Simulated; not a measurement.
Input

```yaml
crystal:
  lattice:
    - [2.7393806301, 0.0, 0.0]
    - [-1.369690315, 2.3723732163, 0.0]
    - [0.0, 0.0, 4.3138179181]
  atoms:
    - { symbol: Os, position: [0.3333333333, 0.6666666667, 0.25] }
    - { symbol: Os, position: [0.6666666667, 0.3333333333, 0.75] }
hamiltonian:
  xc: r2scan
  pseudopotentials:
    kind: paw_fr
    paw:
      Os: "pseudopotentials/Os.paw"
basis:
  ecutwfc: 500
  fft_grid_basis: typed
kpoints:
  mp_grid: { grid: [13, 13, 7], shift: [0, 0, 0] }
magnetization:
  noncollinear: true
  spin_orbit: true
scf:
  occupations: { method: fermi_dirac, width: 0.1 }
```

and its output:

```
Engine: dft, x86_64-unknown-linux-gnu
Pseudopotentials: kind: paw_fr
Pseudopotential: Os, paw_fr, valence charge 16, recommended cutoff 500 eV (meta_gga) 
Functional definition: r2SCAN
  parameter k0 = 0.174
  parameter k1 = 0.065
  parameter a1 = 4.9479
  exchange = r2scan_x(k0 = k0, k1 = k1, a1 = a1)
  correlation = r2scan_c
non-collinear run that drives no moment, with spin-orbit: no starting moment large enough to seed its density (crystal.atoms[].spin), no starting occupations that ask for one, no magnetisation constraint and no magnetic field, so the semilocal B_xc is pinned to zero
Crystal: 2 atoms, lattice volume = 28.035 Å³
Basis set: ecut = 500 eV, 687 PW (Γ), exchange–correlation on 80×80×128 points (64 copies of the dense FFT grid, shifted against one another)
Bands: 40, of which v1, the nominal top of the filled ones, is band 32 counted from 1 (31 counted from 0)
Symmetry: 24 space group operations + 24 with time reversal
Magnetic group: BNS 194.264 (UNI 1494), of the structure as read, at distance tolerance 3.0e-5 Å
k-points: 84 of 1183
Projection manifold: j_resolved (fully-relativistic pseudo-atomic orbitals)
Non-local potential: Os, projectors of the file, l = 0: 3, l = 1: 4, l = 2: 4, l = 3: 2
PAW form: soft (Blöchl's): semilocal exchange-correlation on the pseudo side does not see the compensation charge
PAW frozen core: Os, regenerated for the run's functional (the file was generated under x = pbe(κ = 0.804, μ = 0.2195149727645171), c = pbe(β = 0.06672455060314922))
PAW one-centre angular grid: Os, 590 points (default); XC on 160 Gauss nodes
Initial density: superposition of atomic densities (chi_scale 0.1, normalization cell)
Initial wavefunctions: pseudopotential atomic-orbital guess
Functional: x = r2scan, c = r2scan; τ floored in thin density (d = 2e-4 eV/Å³)
iter 1 solved again at ethr=1.99e-3 eV; its pass at ethr=3.10e-3 eV (dr2=6.36e-1 eV) is discarded
SCF iter   1: F=—  HF=-22746.021372 eV  |F-HF|=—  |Δ(HF+E_count)|=         —  Δρ=5.19e-2  dr2=6.44e-1  dr2_τ=1.43e-2  dr2_m=0.00e0 (ungated)  ethr=1.99e-3  |M|=0.00e0 ∫|m|=0.00e0 μB  |m|>n=0.0e0 m-floor=0.0e0 τ_xc=0.0e0  β_m=0.30  ⟨swp⟩=1.0  Hψ=9392  notcnv=0
SCF iter   2: F=—  HF=-22745.984613 eV  |F-HF|=—  |Δ(HF+E_count)|=   3.68e-2  Δρ=3.72e-2  dr2=3.12e-1  dr2_τ=4.43e-3  dr2_m=0.00e0 (ungated)  ethr=1.99e-3  |M|=0.00e0 ∫|m|=0.00e0 μB  |m|>n=0.0e0 m-floor=0.0e0 τ_xc=0.0e0  β_m=0.64  ⟨swp⟩=2.0  Hψ=1955  notcnv=0
SCF iter   3: F=—  HF=-22745.961079 eV  |F-HF|=—  |Δ(HF+E_count)|=   2.35e-2  Δρ=6.10e-3  dr2=8.21e-3  dr2_τ=2.52e-4  dr2_m=0.00e0 (ungated)  ethr=9.75e-4  |M|=0.00e0 ∫|m|=0.00e0 μB  |m|>n=0.0e0 m-floor=0.0e0 τ_xc=0.0e0  β_m=0.70  ⟨swp⟩=3.0  Hψ=3350  notcnv=0
SCF iter   4: F=—  HF=-22745.961180 eV  |F-HF|=—  |Δ(HF+E_count)|=   1.01e-4  Δρ=7.78e-4  dr2=7.72e-5  dr2_τ=4.18e-6  dr2_m=0.00e0 (ungated)  ethr=2.57e-5  |M|=0.00e0 ∫|m|=0.00e0 μB  |m|>n=0.0e0 m-floor=0.0e0 τ_xc=0.0e0  β_m=0.80  ⟨swp⟩=2.7  Hψ=3047  notcnv=0
SCF iter   5: F=—  HF=-22745.961290 eV  |F-HF|=—  |Δ(HF+E_count)|=   1.11e-4  Δρ=1.39e-4  dr2=4.04e-6  dr2_τ=1.15e-7  dr2_m=0.00e0 (ungated)  ethr=2.41e-7  |M|=0.00e0 ∫|m|=0.00e0 μB  |m|>n=0.0e0 m-floor=0.0e0 τ_xc=0.0e0  β_m=0.81  ⟨swp⟩=2.4  Hψ=2878  notcnv=0
SCF iter   6: F=—  HF=-22745.961295 eV  |F-HF|=—  |Δ(HF+E_count)|=   4.74e-6  Δρ=4.53e-5  dr2=5.21e-7  dr2_τ=8.56e-9  dr2_m=0.00e0 (ungated)  ethr=1.26e-8  |M|=0.00e0 ∫|m|=0.00e0 μB  |m|>n=0.0e0 m-floor=0.0e0 τ_xc=0.0e0  β_m=0.87  ⟨swp⟩=2.0  Hψ=2385  notcnv=0
SCF iter   7: F=-22745.961295 eV  HF=-22745.961295 eV  |F-HF|=6.36e-9  |Δ(HF+E_count)|=   4.29e-7  Δρ=7.85e-6  dr2=1.41e-8  dr2_τ=3.70e-10  dr2_m=0.00e0 (ungated)  ethr=3.13e-10  |M|=0.00e0 ∫|m|=0.00e0 μB  |m|>n=0.0e0 m-floor=0.0e0 τ_xc=0.0e0  ⟨swp⟩=3.0  Hψ=4040  notcnv=0
SCF 1 converged in 7 iterations: F = -22745.961295 eV  dr2 = 1.41e-8
SCF converged after 7 iterations
Magnetization: |M| = 0.0000 μB,  M = (+0.0000, +0.0000, +0.0000) μB
Absolute magnetization: 0.0000 μB (∫|m|)
  site 0: m = (+0.0000, +0.0000, +0.0000) μB, |m| = 0.0000 μB  (R = 1.10 Å)
  site 1: m = (+0.0000, +0.0000, +0.0000) μB, |m| = 0.0000 μB  (R = 1.10 Å)
Free energy (F): -22745.961295 eV
Harris-Foulkes:  -22745.961295 eV  (|F-HF|=6.36e-9)
Internal energy: -22745.922801 eV  (E = F + TS)
E sigma→0 (E₀):  -22745.942048 eV
Entropy (-TS):   -0.038494 eV (-19.247 meV/atom)
Fermi energy:    25.894256 eV
--- Per-component energies (eV) ---
  E_band       = -173.207054
  E_kinetic    = 1126.245969
  E_local      = -1567.563084  (includes V_loc(G=0)·N_el)
  E_nonlocal   = -19.882233
  E_hartree    = 653.191731
  E_xc         = -506.402665
  E_vxc        = -629.326637  (∫ρ·V_xc dr)
  E_paw        = -18015.942095  (= ΣΔE_a)
  E_vpaw       = -425.818625  (= ΣTr[D̂ρ^β])
  E_aug_tail   = -0.000273  (compensation charges beyond the density's cutoff)
  E_vtau       = 36.749549  (kinetic-family band-sum trace: ∫τ·v_τ [+ j·A + Jᵃ·Aᵃ] dr)
  E_ewald      = -4414.765511
  E_core_change = -0.804640  (= ΣΔE_core)
  E_smearing   = -0.038494  (= −TS)
  E_closure    = -0.000000  (closes the sum)
  Σ components = -22745.961295   (vs F -22745.961295, Δ=0.00e0)
```

Timing: the run behind this (2 atoms in its input) took 28 s (wall time) on one thread (processor not recorded). The program was a development build.
